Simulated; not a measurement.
input.yaml

```yaml
crystal:
  lattice:
    - [-1.5849102788, 1.5849102788, 1.5849102788]
    - [1.5849102788, -1.5849102788, 1.5849102788]
    - [1.5849102788, 1.5849102788, -1.5849102788]
  atoms:
    - { symbol: Au, position: [0.0, 0.0, 0.0] }
hamiltonian:
  xc: lda
  pseudopotentials:
    kind: paw
    paw:
      Au: "pseudopotentials/Au.paw"
basis:
  ecutwfc: 420
  fft_grid_basis: typed
kpoints:
  mp_grid: { grid: [15, 15, 15], shift: [0, 0, 0] }
magnetization:
  spin_polarized: false
scf:
  occupations: { method: fermi_dirac, width: 0.1 }
  lower_state_search: "off"
output:
  stress: true
  write_density: true
  write_potential: true
  elf: true
  volumetric_format: npy
```

Terminal output

```
Warning: the record states the generating functional pbe (its physics header spells it `PBE`), which answers neither for hamiltonian.xc's functional nor for the lda family's — results may be inconsistent (PPs are generated against a specific XC)
Engine: dft, aarch64-unknown-linux-gnu
Pseudopotentials: kind: paw
Pseudopotential: Au, paw, valence charge 19, recommended cutoff 420 eV (normal) 
Functional definition: SPW92
  exchange = slater_x
  correlation = pw_c
Crystal: 1 atoms, lattice volume = 15.925 Å³
Basis set: ecut = 420 eV, 321 PW (Γ)
Bands: 14, of which v1, the nominal top of the filled ones, is band 10 counted from 1 (9 counted from 0)
Symmetry: 48 space group operations
Space group: Im-3m (ITA 229), of the structure as read, at distance tolerance 2.5e-5 Å
k-points: 120 of 3375
Non-local potential: Au, projectors of the file, l = 0: 3, l = 1: 2, l = 2: 2, l = 3: 1
PAW form: soft (Blöchl's): semilocal exchange-correlation on the pseudo side does not see the compensation charge
PAW frozen core: Au, regenerated for the run's functional, and the local potential with it (the file was generated under x = pbe(κ = 0.804, μ = 0.2195149727645171), c = pbe(β = 0.06672455060314922))
PAW one-centre angular grid: Au, 590 points (default); XC on 64 Gauss nodes
Initial density: superposition of atomic densities (neutral atoms: chi_scale 0, normalization atom), corrected by the library's trained network
Initial wavefunctions: pseudopotential atomic-orbital guess
Functional: x = slater, c = lda
SCF iter   1: F=—  HF=-12864.917857 eV  |F-HF|=—  |Δ(HF+E_count)|=         —  Δρ=8.05e-3  dr2=6.16e-3  ethr=1.77e-3  ⟨swp⟩=4.6  Hψ=8501  notcnv=0
SCF iter   2: F=—  HF=-12864.916345 eV  |F-HF|=—  |Δ(HF+E_count)|=   1.51e-3  Δρ=3.89e-3  dr2=1.21e-3  ethr=3.24e-5  ⟨swp⟩=1.0  Hψ=2640  notcnv=0
SCF iter   3: F=—  HF=-12864.915932 eV  |F-HF|=—  |Δ(HF+E_count)|=   4.13e-4  Δρ=5.49e-4  dr2=1.27e-5  ethr=6.38e-6  ⟨swp⟩=2.4  Hψ=2230  notcnv=0
SCF iter   4: F=—  HF=-12864.915929 eV  |F-HF|=—  |Δ(HF+E_count)|=   2.73e-6  Δρ=4.84e-5  dr2=1.27e-7  ethr=6.70e-8  ⟨swp⟩=2.0  Hψ=2287  notcnv=0
iter 5 did not close the SCF: its close was put off for the readings that it lacked (scf_convergence_deferred on its scf_iter line)
SCF iter   5: F=-12864.915929 eV  HF=-12864.915929 eV  |F-HF|=9.82e-11  |Δ(HF+E_count)|=   5.48e-9  Δρ=7.19e-6  dr2=4.32e-9  ethr=6.66e-10  ⟨swp⟩=2.3  Hψ=2372  notcnv=0
SCF iter   6: F=-12864.915929 eV  HF=-12864.915929 eV  |F-HF|=1.16e-10  |Δ(HF+E_count)|=  3.69e-10  Δρ=1.32e-6  dr2=2.19e-10  ethr=2.27e-11  ⟨swp⟩=5.3  Hψ=7995  notcnv=0
SCF 1 converged in 6 iterations: F = -12864.915929 eV  dr2 = 2.19e-10
SCF converged after 6 iterations
Free energy (F): -12864.915929 eV
Harris-Foulkes:  -12864.915929 eV  (|F-HF|=1.16e-10)
Internal energy: -12864.904464 eV  (E = F + TS)
E sigma→0 (E₀):  -12864.910197 eV
Entropy (-TS):   -0.011465 eV (-11.465 meV/atom)
Fermi energy:    22.102942 eV
--- Per-component energies (eV) ---
  E_band       = -183.479678
  E_kinetic    = 606.843639
  E_local      = -1608.388288  (includes V_loc(G=0)·N_el)
  E_nonlocal   = 81.143253
  E_hartree    = 690.081154
  E_xc         = -227.651994
  E_vxc        = -276.244303  (∫ρ·V_xc dr)
  E_paw        = -9423.418956  (= ΣΔE_a)
  E_vpaw       = -366.998210  (= ΣTr[D̂ρ^β])
  E_aug_tail   = 0.001286  (compensation charges beyond the density's cutoff)
  E_ewald      = -2984.037276
  E_core_change = 0.522718  (= ΣΔE_core)
  E_smearing   = -0.011465  (= −TS)
  E_closure    = 0.000000  (closes the sum)
  Σ components = -12864.915929   (vs F -12864.915929, Δ=0.00e0)
--- Stress (GPa, compression-positive) ---
        9.397416      -0.000000       0.000000
        0.000000       9.397416       0.000000
        0.000000      -0.000000       9.397416
  P = ⅓ Tr σ = 9.3974 GPa (93.974 kbar)
--- Band table (eV; the first three rows and the last of 120) ---
  k-point 0: bands = ["-83.6639", "-34.8560", "-34.8560", "-34.8560", "11.5240", "16.9356", "16.9356", "16.9356", "19.1285", "19.1285", "38.6342", "38.6342", "38.6342", "47.6432"]
  k-point 1: bands = ["-83.6631", "-34.8690", "-34.8607", "-34.8559", "11.6995", "16.8754", "16.9394", "17.0660", "19.0541", "19.1328", "38.6835", "38.6934", "38.8707", "45.4966"]
  k-point 2: bands = ["-83.6608", "-34.9058", "-34.8738", "-34.8555", "12.2044", "16.7091", "16.9427", "17.4476", "18.8904", "19.1481", "38.4331", "38.6680", "39.5545", "43.6852"]
  k-point 119: bands = ["-83.6300", "-35.0804", "-35.0786", "-35.0786", "14.7500", "14.7664", "20.3302", "20.3302", "20.4090", "27.8572", "28.7379", "28.7379", "33.2176", "39.0169"]
```

The run behind this took 0.92 s on 2 threads (processor not recorded). The program was a development build.
